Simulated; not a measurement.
H started on an O site in rocksalt SrO, 64 atoms, charge +1

All numbers come from an electronic-structure code (PAW, plane waves, no spin–orbit coupling) at the single k point (¼, ¼, ¼) without its symmetry partners. The atoms were relaxed with PBEsol in a fixed cell; other functionals are single points on those atoms unless said otherwise. The valence top and gap of the host come from its small cell on a dense mesh, with the band extrema sought between the mesh points, lined up by the mean potential, PBEsol gap 3.20 eV, HSE06 gap 4.79 eV. The charge correction uses an assumed dielectric constant of 14.5.

Relaxed structure:

```cif
data_structure
_symmetry_space_group_name_H-M 'P 1'
_symmetry_Int_Tables_number 1
_cell_length_a 10.2455
_cell_length_b 10.2455
_cell_length_c 10.2455
_cell_angle_alpha 90.000
_cell_angle_beta 90.000
_cell_angle_gamma 90.000
_cell_volume 1075.47
loop_
_atom_site_label
_atom_site_type_symbol
_atom_site_fract_x
_atom_site_fract_y
_atom_site_fract_z
_atom_site_occupancy
O1 O 0.24963 0.99997 0.99963 1
O2 O 0.24962 0.99998 0.49965 1
O3 O 0.24964 0.49997 0.99965 1
O4 O 0.74962 0.00000 0.99964 1
O5 O 0.74959 0.00000 0.49963 1
O6 O 0.74962 0.49998 0.99961 1
O7 O 0.74953 0.50001 0.49961 1
O8 O 0.00023 0.25057 0.99960 1
O9 O 0.00148 0.25191 0.49960 1
O10 O 0.00026 0.74937 0.99958 1
O11 O 0.00159 0.74804 0.49960 1
O12 O 0.49902 0.25056 0.99961 1
O13 O 0.49764 0.25192 0.49961 1
O14 O 0.49905 0.74937 0.99962 1
O15 O 0.49775 0.74814 0.49963 1
O16 O 0.00023 0.99999 0.25024 1
O17 O 0.00022 0.00000 0.74904 1
O18 O 0.00153 0.49997 0.25151 1
O19 O 0.00156 0.49999 0.74765 1
O20 O 0.49902 0.99999 0.25024 1
O21 O 0.49903 0.99999 0.74903 1
O22 O 0.49769 0.49999 0.25153 1
O23 O 0.49771 0.50001 0.74773 1
O24 O 0.24959 0.25188 0.25151 1
O25 O 0.24960 0.25191 0.74767 1
O26 O 0.24965 0.74805 0.25156 1
O27 O 0.24966 0.74807 0.74771 1
O28 O 0.74962 0.25061 0.25021 1
O29 O 0.74962 0.25059 0.74901 1
O30 O 0.74965 0.74941 0.25020 1
O31 O 0.74965 0.74941 0.74901 1
H1 H 0.24954 0.49998 0.49965 1
Sr1 Sr 0.99865 0.99998 0.99961 1
Sr2 Sr 0.99737 0.99999 0.49964 1
Sr3 Sr 0.99737 0.49998 0.99965 1
Sr4 Sr 0.98923 0.49994 0.49961 1
Sr5 Sr 0.50052 0.00000 0.99965 1
Sr6 Sr 0.50181 0.99998 0.49963 1
Sr7 Sr 0.50180 0.49999 0.99963 1
Sr8 Sr 0.50982 0.50004 0.49966 1
Sr9 Sr 0.24959 0.24776 0.99964 1
Sr10 Sr 0.24954 0.23967 0.49959 1
Sr11 Sr 0.24960 0.75221 0.99964 1
Sr12 Sr 0.24965 0.76029 0.49968 1
Sr13 Sr 0.74957 0.24905 0.99962 1
Sr14 Sr 0.74956 0.24777 0.49963 1
Sr15 Sr 0.74961 0.75092 0.99965 1
Sr16 Sr 0.74956 0.75221 0.49963 1
Sr17 Sr 0.24959 0.99999 0.24741 1
Sr18 Sr 0.24960 0.99998 0.75185 1
Sr19 Sr 0.24956 0.49994 0.23933 1
Sr20 Sr 0.24962 0.50003 0.75996 1
Sr21 Sr 0.74958 0.99997 0.24871 1
Sr22 Sr 0.74959 0.00000 0.75057 1
Sr23 Sr 0.74956 0.49998 0.24742 1
Sr24 Sr 0.74956 0.49999 0.75186 1
Sr25 Sr 0.99941 0.24981 0.24945 1
Sr26 Sr 0.99944 0.24985 0.74977 1
Sr27 Sr 0.99948 0.75013 0.24951 1
Sr28 Sr 0.99945 0.75012 0.74976 1
Sr29 Sr 0.49972 0.24986 0.24951 1
Sr30 Sr 0.49971 0.24985 0.74976 1
Sr31 Sr 0.49973 0.75013 0.24948 1
Sr32 Sr 0.49977 0.75017 0.74980 1
```

Chemical potentials μ are those of reference phases of the elements at zero temperature by the same functional (the usual solids, diamond for C, grey Sn, and the molecules H2, N2, O2, F2, Cl2, Br2 and S8).

| functional | E(defect) − E(host) − Σ nμ + q·E_VBM (eV) | monopole (eV) | alignment (eV) | formation energy at E_F = VBM (eV) | moment (μB) | wall time, shared host |
| --- | --- | --- | --- | --- | --- | --- |
| PBEsol | 2.12 | 0.14 | -0.17 | 2.09 | 0 (no spin) | 7 s on NVIDIA GB300 (relaxation) |

(1) Estimate the formation energy and moment that HSE06 gives on these atoms.

(2) How does the monopole term follow by hand for this cubic cell?

HSE06 one-electron levels near the gap (the ten most localised at most), from the host's valence top, not corrected for the charge's images:

| level (eV) | spin | filling | atoms sharing it | element of the atom with most weight |
| --- | --- | --- | --- | --- |
| -0.22 | both | 2.00 | 20.5 | spread |
| -0.17 | both | 2.00 | 18.1 | O |
| -0.17 | both | 2.00 | 18.1 | O |
| -0.12 | both | 2.00 | 22.1 | spread |
| -0.12 | both | 2.00 | 22.1 | spread |
| -0.11 | both | 2.00 | 22.0 | spread |
| -0.10 | both | 2.00 | 20.1 | spread |
| -0.10 | both | 2.00 | 20.1 | spread |
| -0.06 | both | 2.00 | 22.1 | spread |
| -0.04 | both | 2.00 | 26.9 | spread |

All elements are taken at their own reference at once; growth conditions shift these energies, within the limits that competing phases set.

One k point and a cell of this size can leave errors of several tenths of an eV in such numbers.

## Answers

(1) 1.08 eV at E_F = VBM (1.11 eV before the monopole term 0.14 eV and the alignment -0.17 eV), moment 0 (no spin).

(2) q²·α·e²/(4πε₀)/(2εL) with the Madelung constant α = 2.837 and e²/4πε₀ = 14.40 eV·Å: 1 × 2.837 × 14.40 / (2 × 14.5 × 10.245) = 0.14 eV.
